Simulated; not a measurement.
TiSi2P4, ZrSi2P4, HfSi2P4: one prototype (MoSi2N4-type monolayer), with Ti, Zr, Hf on the same site. Each was relaxed with r2SCAN in a PAW code, and the gaps are read on those cells (d direct, i indirect). All cells are spin-unpolarised, without nuclear motion, and some may be hypothetical.

```csv
compound,a (Å),"gap, PBE (eV)","gap, r2SCAN (eV)"
TiSi2P4,3.538,none (overlap 1.00),none (overlap 0.99)
ZrSi2P4,3.618,none (overlap 1.04),none (overlap 0.98)
HfSi2P4,3.616,none (overlap 1.05),none (overlap 0.90)
```

From TiSi2P4 to ZrSi2P4, a changes by +0.080 Å. From ZrSi2P4 to HfSi2P4, a changes by -0.002 Å.

No spin-orbit coupling is included; it can move band edges with weight on the heavy atoms by tenths of an eV.

Overlapping bands make a metal at that level, for which these meshes are coarse; small forces, stresses and energy differences are uncertain.

For some runs the program warns that the potential is rough where the density is thin, which bears on empty states near the vacuum.

Run times: 12 timed runs behind this (inputs of 7 atoms) needed 6.4 to 77 s of wall time each (median 27 s), on 4 threads of Arm Neoverse V1 or Intel Xeon Platinum 8488C (Sapphire Rapids). The hosts were shared with other jobs. The program was a development build.
